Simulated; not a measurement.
# Photoemission of Si(111) with SH

What would XPS and angle-resolved spectra of Si(111) with SH look like?

Main program and level: unnamed code; DFT, PBE, plane-wave PAW, default files, scalar-relativistic.

### Step 1. Set-up

The cell holds 36 atoms: 8 H, 4 S and 24 Si. Its edges and angles: a = 7.679 Å, b = 7.679 Å, c = 24.924 Å, α = 90.0°, β = 90.0°, γ = 60.0°. It derives from Si. How the cell was made: terminated face; group: SH; share of top atoms: 1; rest: H; oxygen in back bonds: 0; lower face: H. Regions: ad, 8 atoms (4 S and 4 H); L1, 4 atoms (4 Si); L2, 4 atoms (4 Si); L3, 4 atoms (4 Si); mid, 4 atoms (4 Si); rest, 12 atoms (8 Si and 4 H). Vacuum lies along c.

### Step 2. Relaxing the atoms

The cut or typed positions aren't at rest, and spectra shift with geometry, so the relaxation comes first. 12 atoms are held to stand for the bulk. A dipole correction cancels the field between unlike faces.

input.yaml

```yaml
crystal:
  lattice:
    - [7.6791796437, 0.0, 0.0]
    - [3.8395898218, 6.6503646517, 0.0]
    - [0.0, 0.0, 24.9237769138]
  atoms:
    - { symbol: H, position: [0.169288916, 0.0, 0.719143691] }
    - { symbol: H, position: [0.669288916, 0.0, 0.719143691] }
    - { symbol: H, position: [0.169288916, 0.5, 0.719143691] }
    - { symbol: H, position: [0.669288916, 0.5, 0.719143691] }
    - { symbol: S, position: [0.0, 0.0, 0.707106992] }
    - { symbol: S, position: [0.5, 0.0, 0.707106992] }
    - { symbol: S, position: [0.0, 0.5, 0.707106992] }
    - { symbol: S, position: [0.5, 0.5, 0.707106992] }
    - { symbol: Si, position: [0.0, 0.0, 0.622448876] }
    - { symbol: Si, position: [0.5, 0.0, 0.622448876] }
    - { symbol: Si, position: [0.0, 0.5, 0.622448876] }
    - { symbol: Si, position: [0.5, 0.5, 0.622448876] }
    - { symbol: Si, position: [0.833333333, 0.333333333, 0.591002879] }
    - { symbol: Si, position: [0.333333333, 0.333333333, 0.591002879] }
    - { symbol: Si, position: [0.833333333, 0.833333333, 0.591002879] }
    - { symbol: Si, position: [0.333333333, 0.833333333, 0.591002879] }
    - { symbol: Si, position: [0.833333333, 0.333333333, 0.496664891] }
    - { symbol: Si, position: [0.333333333, 0.333333333, 0.496664891] }
    - { symbol: Si, position: [0.833333333, 0.833333333, 0.496664891] }
    - { symbol: Si, position: [0.333333333, 0.833333333, 0.496664891] }
    - { symbol: Si, position: [0.166666667, 0.166666667, 0.465218895] }
    - { symbol: Si, position: [0.666666667, 0.166666667, 0.465218895] }
    - { symbol: Si, position: [0.166666667, 0.666666667, 0.465218895] }
    - { symbol: Si, position: [0.666666667, 0.666666667, 0.465218895] }
    - { symbol: Si, position: [0.166666667, 0.166666667, 0.370880907] }
    - { symbol: Si, position: [0.666666667, 0.166666667, 0.370880907] }
    - { symbol: Si, position: [0.166666667, 0.666666667, 0.370880907] }
    - { symbol: Si, position: [0.666666667, 0.666666667, 0.370880907] }
    - { symbol: Si, position: [0.0, 0.0, 0.339434911] }
    - { symbol: Si, position: [0.5, 0.0, 0.339434911] }
    - { symbol: Si, position: [0.0, 0.5, 0.339434911] }
    - { symbol: Si, position: [0.5, 0.5, 0.339434911] }
    - { symbol: H, position: [0.0, 0.0, 0.280856309] }
    - { symbol: H, position: [0.5, 0.0, 0.280856309] }
    - { symbol: H, position: [0.0, 0.5, 0.280856309] }
    - { symbol: H, position: [0.5, 0.5, 0.280856309] }
kpoints:
  mp_grid: { grid: [3, 3, 1] }
scf:
  occupations: { method: fermi_dirac, width: 0.02 }
  n_extra_bands: 25
hamiltonian:
  xc: pbe
  pseudopotentials: { kind: paw }
output:
  forces: true
  write_potential: true
  volumetric_format: []
efield:
  axis: 3
  dipole_correction: true
relax:
  f_tol: 0.03
  max_steps: 70
  constraints: [{ sites: [24, 25, 26, 27, 28, 29, 30, 31, 32, 33, 34, 35] }]
```

Run with:

```bash
dft run input.yaml --threads 4 --pin off --max-ram 11264MiB --backend cpu --events-out ev --progress --plain --runs-dir out
```

Numbers of over 12 decimals in the logs are rounded to 6 here.

Log:

```text
scf.n_extra_bands = 25 over 64 filled bands (N_el = 128.0): the run solves 89 bands
Engine: dft, aarch64-unknown-linux-gnu
Pseudopotentials: kind: paw
Pseudopotential: H, paw, valence charge 1, recommended cutoff 420 eV (normal), H.paw
Pseudopotential: S, paw, valence charge 6, recommended cutoff 420 eV (normal), S.paw
Pseudopotential: Si, paw, valence charge 4, recommended cutoff 420 eV (normal), Si.paw
Functional definition: PBE
  parameter kappa = 0.804
  parameter beta = 0.066725
  exchange = pbe_x(kappa = kappa, mu = beta*pi^2/3)
  correlation = pbe_c(beta = beta)
Crystal: 36 atoms, lattice volume = 1272.841 Å³
Basis set: ecut = 420 eV, 24809 PW (Γ), exchange–correlation on 108×108×360 points (8 copies of the dense FFT grid, shifted against one another)
Bands: 89, of which v1, the nominal top of the filled ones, is band 64 counted from 1 (63 counted from 0)
Symmetry: 4 space group operations
Space group: P1 (ITA 1), of the structure as read, at distance tolerance 1.1e-4 Å
k-points: 5 of 9 (time reversal used)
Non-local potential: H, projectors of the file, l = 0: 2, l = 1: 1
Non-local potential: S, projectors of the file, l = 0: 2, l = 1: 2, l = 2: 2
Non-local potential: Si, projectors of the file, l = 0: 2, l = 1: 2, l = 2: 2
PAW form: soft (Blöchl's): semilocal exchange-correlation on the pseudo side does not see the compensation charge
PAW one-centre angular grid: H, 110 points (default); XC on 64 Gauss nodes
PAW one-centre angular grid: S, 110 points (default); XC on 64 Gauss nodes
PAW one-centre angular grid: Si, 110 points (default); XC on 64 Gauss nodes
Initial density: superposition of atomic densities (neutral atoms: chi_scale 0, normalization atom), corrected by the library's trained network
Initial wavefunctions: pseudopotential atomic-orbital guess
Functional: x = pbe(κ = 0.804, μ = 0.219515), c = pbe(β = 0.066725)
SCF iter   1: F=—  HF=-18995.795234 eV  |F-HF|=—  |Δ(HF+E_count)|=         —  Δρ=1.95e-3  dr2=5.06e-1  ethr=1.77e-3  p=-0.193 e·Å  D=-2.74e-2 V/Å  ΔV_dip=0.68 eV  dr2_dipole=4.47e-2  V_vac-E_F(+/−)=4.23/3.54 eV  ⟨swp⟩=8.2  Hψ=2434  notcnv=0  defer=27
efield: sawtooth ramp at fractional position 0.9500 (placed from the atoms, in the widest stretch of the axis that holds none; the zero of the levels goes with the place), width 0.1000; the density the first Hamiltonian is built on has a dipole p = -0.193 e·Å; the dipole correction subtracts the counter field D = -2.74e-2 V/Å, which shifts the + side's vacuum level by +0.68 eV against the − side's; the planar-averaged density in the ramp window peaks in size at 2.5e-5 e/Å³
preconditioner: auto → Resta (q_TF=auto, 1.861 Å⁻¹)  ε∞=3.0  [insulator: Δε(μ)=0.759 eV  Ē_g=8.283 eV  σ=0.020 eV  W_gap=1.00  n_scr=134 (ndim 8)  ℏωp=11.8 eV  f_vac=0.470  D(μ)=0.00/eV (n_scr^D=0)  ε∞_Penn≈3.0  vacuum switching on, ρ_ref=5.0e-3 e/Å³]
SCF iter   2: F=—  HF=-18995.727241 eV  |F-HF|=—  |Δ(HF+E_count)|=   6.80e-2  Δρ=9.62e-4  dr2=6.52e-2  ethr=3.95e-4  p=-0.051 e·Å  D=-7.24e-3 V/Å  ΔV_dip=0.18 eV  dr2_dipole=1.84e-2  V_vac-E_F(+/−)=4.34/4.16 eV  ⟨swp⟩=3.4  Hψ=641  notcnv=0  defer=86
SCF iter   3: F=—  HF=-18995.719894 eV  |F-HF|=—  |Δ(HF+E_count)|=   7.35e-3  Δρ=4.89e-4  dr2=4.22e-3  ethr=5.09e-5  p=-0.110 e·Å  D=-1.57e-2 V/Å  ΔV_dip=0.39 eV  dr2_dipole=1.08e-3  V_vac-E_F(+/−)=4.37/3.98 eV  ⟨swp⟩=3.2  Hψ=567  notcnv=0  defer=86
SCF iter   4: F=—  HF=-18995.720752 eV  |F-HF|=—  |Δ(HF+E_count)|=   8.58e-4  Δρ=2.43e-4  dr2=1.82e-3  ethr=3.30e-6  p=-0.088 e·Å  D=-1.25e-2 V/Å  ΔV_dip=0.31 eV  dr2_dipole=3.25e-4  V_vac-E_F(+/−)=4.34/4.03 eV  ⟨swp⟩=2.2  Hψ=708  notcnv=0  defer=86
SCF iter   5: F=—  HF=-18995.721215 eV  |F-HF|=—  |Δ(HF+E_count)|=   4.63e-4  Δρ=5.08e-5  dr2=5.68e-5  ethr=1.42e-6  p=-0.091 e·Å  D=-1.30e-2 V/Å  ΔV_dip=0.32 eV  dr2_dipole=4.76e-6  V_vac-E_F(+/−)=4.36/4.04 eV  ⟨swp⟩=2.0  Hψ=599  notcnv=0  defer=86
SCF iter   6: F=-18995.721248 eV  HF=-18995.721239 eV  |F-HF|=9.44e-6  |Δ(HF+E_count)|=   2.35e-5  Δρ=2.51e-5  dr2=8.11e-6  ethr=1.76e-8  p=-0.090 e·Å  D=-1.28e-2 V/Å  ΔV_dip=0.32 eV  dr2_dipole=1.10e-8  V_vac-E_F(+/−)=4.37/4.05 eV  ⟨swp⟩=12.0  Hψ=4277  notcnv=0
SCF 1 converged in 6 iterations: F = -18995.721248 eV  dr2 = 8.11e-6
  greatest PAW one-centre occupation: 0.861 electrons in one spin orbital (limit 2), on the S atom at site 7 (counted from 0), in its partial waves of l = 0
relax step   1: F+E_penalty+E_count = -18995.72124794 eV  Δ(F+E_penalty+E_count) = +0.000e0 eV  max|allowed force component| = 9.842e-1 eV/Å  Δτ_max = 0.0000 Å  (6 SCF iters, dr2 threshold 2.25e-5 eV, accepted)
Initial density: handed on by an earlier stage of this run
Initial wavefunctions: those handed on with the density
iter 1 solved again at ethr=2.73e-4 eV; its pass at ethr=3.10e-3 eV (dr2=3.50e-1 eV) is discarded
SCF iter   1: F=—  HF=-18995.956979 eV  |F-HF|=—  |Δ(HF+E_count)|=         —  Δρ=7.07e-3  dr2=3.54e-1  ethr=2.73e-4  p=-0.090 e·Å  D=-1.28e-2 V/Å  ΔV_dip=0.32 eV  dr2_dipole=2.68e-3  V_vac-E_F(+/−)=4.34/4.02 eV  ⟨swp⟩=2.0  Hψ=1868  notcnv=0  defer=80
efield: sawtooth ramp at fractional position 0.9500 (handed on by an earlier solve), width 0.1000; the density the first Hamiltonian is built on has a dipole p = -0.090 e·Å; the dipole correction subtracts the counter field D = -1.28e-2 V/Å, which shifts the + side's vacuum level by +0.32 eV against the − side's; the planar-averaged density in the ramp window peaks in size at 1.3e-6 e/Å³
preconditioner: auto → Resta (q_TF=auto, 1.861 Å⁻¹)  ε∞=3.1  [insulator: Δε(μ)=0.786 eV  Ē_g=8.195 eV  σ=0.020 eV  W_gap=1.00  n_scr=134 (ndim 8)  ℏωp=11.8 eV  f_vac=0.467  D(μ)=0.00/eV (n_scr^D=0)  ε∞_Penn≈3.1  vacuum switching on, ρ_ref=4.9e-3 e/Å³]
SCF iter   2: F=—  HF=-18995.923684 eV  |F-HF|=—  |Δ(HF+E_count)|=   3.33e-2  Δρ=3.65e-3  dr2=9.63e-2  ethr=2.73e-4  p=-0.125 e·Å  D=-1.78e-2 V/Å  ΔV_dip=0.44 eV  dr2_dipole=4.64e-4  V_vac-E_F(+/−)=4.43/3.98 eV  ⟨swp⟩=1.0  Hψ=363  notcnv=0  defer=80
SCF iter   3: F=—  HF=-18995.925360 eV  |F-HF|=—  |Δ(HF+E_count)|=   1.68e-3  Δρ=5.85e-4  dr2=3.86e-2  ethr=7.52e-5  p=-0.076 e·Å  D=-1.08e-2 V/Å  ΔV_dip=0.27 eV  dr2_dipole=2.29e-2  V_vac-E_F(+/−)=4.38/4.11 eV  ⟨swp⟩=3.4  Hψ=691  notcnv=0  defer=82
SCF iter   4: F=—  HF=-18995.919837 eV  |F-HF|=—  |Δ(HF+E_count)|=   5.52e-3  Δρ=2.27e-4  dr2=8.92e-4  ethr=3.01e-5  p=-0.134 e·Å  D=-1.90e-2 V/Å  ΔV_dip=0.47 eV  dr2_dipole=7.37e-5  V_vac-E_F(+/−)=4.47/4.00 eV  ⟨swp⟩=3.0  Hψ=578  notcnv=0  defer=82
[...]
SCF iter   5: F=—  HF=-18996.209253 eV  |F-HF|=—  |Δ(HF+E_count)|=   1.37e-7  Δρ=4.91e-6  dr2=3.43e-7  ethr=2.66e-9  p=-0.131 e·Å  D=-1.86e-2 V/Å  ΔV_dip=0.46 eV  dr2_dipole=3.92e-8  V_vac-E_F(+/−)=4.47/4.00 eV  ⟨swp⟩=2.0  Hψ=685  notcnv=0  defer=80
SCF iter   6: F=-18996.209253 eV  HF=-18996.209253 eV  |F-HF|=4.32e-9  |Δ(HF+E_count)|=   9.82e-9  Δρ=1.55e-6  dr2=2.66e-8  ethr=7.81e-11  p=-0.131 e·Å  D=-1.86e-2 V/Å  ΔV_dip=0.46 eV  dr2_dipole=5.67e-12  V_vac-E_F(+/−)=4.47/4.00 eV  ⟨swp⟩=9.8  Hψ=3144  notcnv=0
SCF 7 converged in 6 iterations: F = -18996.209253 eV  dr2 = 2.66e-8
relax step   7: F+E_penalty+E_count = -18996.20925288 eV  Δ(F+E_penalty+E_count) = -7.346e-4 eV  max|allowed force component| = 1.835e-3 eV/Å  Δτ_max = 0.0126 Å  (6 SCF iters, accepted)
NSCF: frozen V_eff on 5 k-points
the band table was solved once a step of the walk had ended and its energy, with any forces and stress, was formed, with the checks that follow a solve (2963 applications of the Hamiltonian). They found nothing against the state; the energy, forces and stress were not computed again (output.eigenvalues in the input reference)
WARN: The output density's exchange-correlation potential varies sharply where the density is thin. Do not read a vacuum level from v_tot or v_xc, or from such a field of the output density. On a cell that repeats whose density bears no net charge and no dipole along the vacuum's axis use v_es (v_loc + v_h of the components); under efield.dipole_correction with no amplitude use v_es + v_field, which holds any externa [...]
SCF converged after 6 iterations
Free energy (F): -18996.209253 eV
Harris-Foulkes:  -18996.209253 eV  (|F-HF|=4.32e-9)
Internal energy: -18996.209253 eV  (E = F + TS)
E sigma→0 (E₀):  -18996.209253 eV
Fermi energy:    0.706314 eV
Dipole field:    D = -0.018610 V/Å  (p = -0.130905 e·Å, saw-weighted, corrected)
Work function:   Φ+ = 4.4674 eV   Φ− = 4.0036 eV
Levels:          The Fermi level and band energies are counted from a zero that moves with the ramp; work functions are not
--- Per-component energies (eV) ---
  E_band       = -663.299397
  E_kinetic    = 1503.698230
  E_local      = -33502.374309  (includes V_loc(G=0)·N_el)
  E_nonlocal   = 750.340808
  E_hartree    = 16114.528010
  E_xc         = -1781.936790
  E_vxc        = -1559.976270  (∫ρ·V_xc dr)
  E_paw        = -14713.411301  (= ΣΔE_a)
  E_vpaw       = -85.565383  (= ΣTr[D̂ρ^β])
  E_aug_tail   = -0.009592  (compensation charges beyond the density's cutoff)
  E_efield     = 0.001218  (sawtooth field / dipole correction)
  E_vefield    = 1.541909  (∫n·V_field dr)
  E_ewald      = 12632.954474
  E_smearing   = -0.000000  (= −TS)
  E_closure    = 0.000000  (closes the sum)
  Σ components = -18996.209253   (vs F -18996.209253, Δ=0.00e0)
--- Forces (eV/Å), atoms counted from 1 ---
  atom   1  H     -0.00092351     0.00172381     0.00058837
  atom   2  H     -0.00092351     0.00172381     0.00058837
  atom   3  H     -0.00092351     0.00172381     0.00058837
  atom   4  H     -0.00092351     0.00172381     0.00058837
  atom   5  S      0.00029344     0.00091880    -0.00183462
  atom   6  S      0.00029344     0.00091880    -0.00183462
  atom   7  S      0.00029344     0.00091880    -0.00183462
  atom   8  S      0.00029344     0.00091880    -0.00183462
  atom   9  Si    -0.00045298    -0.00130916     0.00009861
  atom  10  Si    -0.00045298    -0.00130916     0.00009861
  atom  11  Si    -0.00045298    -0.00130916     0.00009861
  atom  12  Si    -0.00045298    -0.00130916     0.00009861
  atom  13  Si     0.00115948    -0.00084949     0.00055564
  atom  14  Si     0.00115948    -0.00084949     0.00055564
  atom  15  Si     0.00115948    -0.00084949     0.00055564
  atom  16  Si     0.00115948    -0.00084949     0.00055564
  atom  17  Si    -0.00143328     0.00105417    -0.00040192
  atom  18  Si    -0.00143328     0.00105417    -0.00040192
  atom  19  Si    -0.00143328     0.00105417    -0.00040192
  atom  20  Si    -0.00143328     0.00105417    -0.00040192
  atom  21  Si     0.00026388     0.00008205    -0.00083261
  atom  22  Si     0.00026388     0.00008205    -0.00083261
  atom  23  Si     0.00026388     0.00008205    -0.00083261
  atom  24  Si     0.00026388     0.00008205    -0.00083261
  atom  25  Si     0.00064626    -0.00196207    -0.07404502
  atom  26  Si     0.00064626    -0.00196207    -0.07404502
  atom  27  Si     0.00064626    -0.00196207    -0.07404502
  atom  28  Si     0.00064626    -0.00196207    -0.07404502
  atom  29  Si     0.00015640     0.00088092     0.85164212
  atom  30  Si     0.00015640     0.00088092     0.85164212
  atom  31  Si     0.00015640     0.00088092     0.85164212
  atom  32  Si     0.00015640     0.00088092     0.85164212
  atom  33  H      0.00028006    -0.00056269    -0.77574471
  atom  34  H      0.00028006    -0.00056269    -0.77574471
  atom  35  H      0.00028006    -0.00056269    -0.77574471
  atom  36  H      0.00028006    -0.00056269    -0.77574471
  max |Σ_I F_I| component: 1.03e-4 eV/Å
--- Band table (eV; the first three rows and the last of 5) ---
  k-point 0: bands = [... 60 lower, -0.4075, -0.2040, 0.0290, 0.2954, 1.1352, 1.1359, 1.1493, 1.6446, ... 21 higher]
  k-point 1: bands = [... 60 lower, -1.0061, -0.8619, -0.6501, -0.2636, 1.2864, 1.8441, 1.9803, 2.0310, ... 21 higher]
  k-point 2: bands = [... 60 lower, -1.0075, -0.8590, -0.6496, -0.2617, 1.2884, 1.8458, 1.9751, 2.0303, ... 21 higher]
  k-point 4: bands = [... 60 lower, -1.3554, -1.0896, -0.7479, -0.7467, 2.2051, 2.4624, 2.5475, 2.5519, ... 21 higher]
--- Relaxed structure (7 steps of the walk, 7 accepted, 0 SCFs on fresh bases) ---
  F+E_penalty+E_count = -18996.20925288 eV   max|allowed force component| = 1.835e-3 eV/Å
  atoms:
    - { symbol: H, position: [0.087936, 0.084466, 0.720084] }
    - { symbol: H, position: [0.587936, 0.084466, 0.720084] }
    - { symbol: H, position: [0.087936, 0.584466, 0.720084] }
    - { symbol: H, position: [0.587936, 0.584466, 0.720084] }
    - { symbol: S, position: [-0.013808, -0.015777, 0.711114] }
    - { symbol: S, position: [0.486192, -0.015777, 0.711114] }
    - { symbol: S, position: [-0.013808, 0.484223, 0.711114] }
    - { symbol: S, position: [0.486192, 0.484223, 0.711114] }
    - { symbol: Si, position: [-0.00240355, -0.0026908, 0.624316] }
    - { symbol: Si, position: [0.497596, -0.0026908, 0.624316] }
    - { symbol: Si, position: [-0.00240355, 0.497309, 0.624316] }
    - { symbol: Si, position: [0.497596, 0.497309, 0.624316] }
    - { symbol: Si, position: [0.831031, 0.330817, 0.592612] }
    - { symbol: Si, position: [0.331031, 0.330817, 0.592612] }
    - { symbol: Si, position: [0.831031, 0.830817, 0.592612] }
    - { symbol: Si, position: [0.331031, 0.830817, 0.592612] }
    - { symbol: Si, position: [0.833689, 0.333139, 0.497678] }
    - { symbol: Si, position: [0.333689, 0.333139, 0.497678] }
    - { symbol: Si, position: [0.833689, 0.833139, 0.497678] }
    - { symbol: Si, position: [0.333689, 0.833139, 0.497678] }
    - { symbol: Si, position: [0.167009, 0.166501, 0.465613] }
    - { symbol: Si, position: [0.667009, 0.166501, 0.465613] }
    - { symbol: Si, position: [0.167009, 0.666501, 0.465613] }
    - { symbol: Si, position: [0.667009, 0.666501, 0.465613] }
    - { symbol: Si, position: [0.166667, 0.166666667, 0.370881] }
    - { symbol: Si, position: [0.666667, 0.166666667, 0.370881] }
    - { symbol: Si, position: [0.166666667, 0.666666667, 0.370881] }
    - { symbol: Si, position: [0.666666667, 0.666666667, 0.370881] }
    - { symbol: Si, position: [0.0, 0.0, 0.339435] }
    - { symbol: Si, position: [0.5, 0.0, 0.339435] }
    - { symbol: Si, position: [0.0, 0.5, 0.339435] }
    - { symbol: Si, position: [0.5, 0.5, 0.339435] }
    - { symbol: H, position: [0.0, 0.0, 0.280856309] }
    - { symbol: H, position: [0.5, 0.0, 0.280856309] }
    - { symbol: H, position: [0.0, 0.5, 0.280856309] }
    - { symbol: H, position: [0.5, 0.5, 0.280856309] }
```

It took 1.7 min on 4 threads of Arm Neoverse V1, shared host; peak memory 2.4 GiB; 6.8 min of CPU time.

Step by step:

```
step  energy less that of the first step (eV)  largest force component (eV/Å)
   1                                   0.0000                          0.9842
   2                                  -0.1988                          0.8984
   3                                  -0.3559                          0.7486
   4                                  -0.4725                          0.0651
   5                                  -0.4823                          0.0781
   6                                  -0.4873                          0.0333
   7                                  -0.4880                          0.0018
```

Forces are held to the 4 operations that the run works with; a distortion that breaks them can't arise in this run.

The atoms that moved most (Å):

```
atom      dx      dy     dz  length
  H1  -0.300   0.562  0.023   0.637
  H3  -0.300   0.562  0.023   0.637
  H2  -0.300   0.562  0.023   0.637
  H4  -0.300   0.562  0.023   0.637
  S7  -0.167  -0.105  0.100   0.221
  S5  -0.167  -0.105  0.100   0.221
  S6  -0.167  -0.105  0.100   0.221
  S8  -0.167  -0.105  0.100   0.221
```

This step gave:

```
free energy                                                         : -18996.2093 eV
Fermi energy                                                        : 0.7063 eV
symmetry operations                                                 : 4
gap on the k-mesh                                                   : 0.8398 eV
ionisation potential, upper face                                    : 4.878 eV
upper vacuum level less the lowest empty level (Kohn–Sham affinity) : 4.039 eV
ionisation potential, lower face                                    : 4.415 eV
```

The relaxation ends 14 meV an atom lower, with a largest force component of 0.0018 eV/Å on the free atoms.

(Part 1 of 4 ends here.)

[Logs are printed without paths, hosts, clocks, repeated set-up lines and the standing remarks that a program may print on its own settings, such as how far it seeks lower states.]

[Hosts, paths, dates, database ids (printed as entryN), source tags and the programs' standing remarks are cut or masked in the printed files.]

[Maps of the electrostatic potential energy from the program leave out the sawtooth potential of an applied field or a dipole correction, so their vacuum need not be flat; work functions include it.]
